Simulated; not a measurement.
**ZrH, all-electron reference calculation**

Cell: generated ZrH in a simple cubic array of dimers (box 2.5 bond lengths wide), strained and with atoms displaced, one atom being moved towards a neighbour.

Method: DFT, PBE, all-electron full-potential LAPW, scalar-relativistic, point nucleus. k-points 2×2×2 (half-step shift), Fermi–Dirac smearing of 0.15 eV. The mesh is coarse, so the numbers hold for this sampling and aren't converged over the zone. For a metal, stress, forces and moments on so few k-points can be far from the converged ones. Spin-restricted. Thinly bonded d atoms may carry moments, which this run forbids.

```
Zr H
1.0
     3.92418   -0.05129   -0.07403
    -0.05129    3.93556    0.23025
    -0.07403    0.23025    3.78951
Zr H
1 1
Direct
  0.65094 0.28392 0.06702
  0.86568 0.50366 0.27850
```

```
atom  Fx (eV/Å)  Fy (eV/Å)  Fz (eV/Å)
 Zr1     -3.638     -4.284     -3.906
  H2      3.638      4.284      3.906
```

Stress xx yy zz yz xz xy in GPa, positive in compression: 2.67 3.67 2.56 11.46 8.81 9.56.

| Item | Value |
| --- | --- |
| All-electron E − TS, for this scheme | -97939.673 eV |
| Pressure | 2.97 GPa |
| Largest force | 6.845 eV/Å |
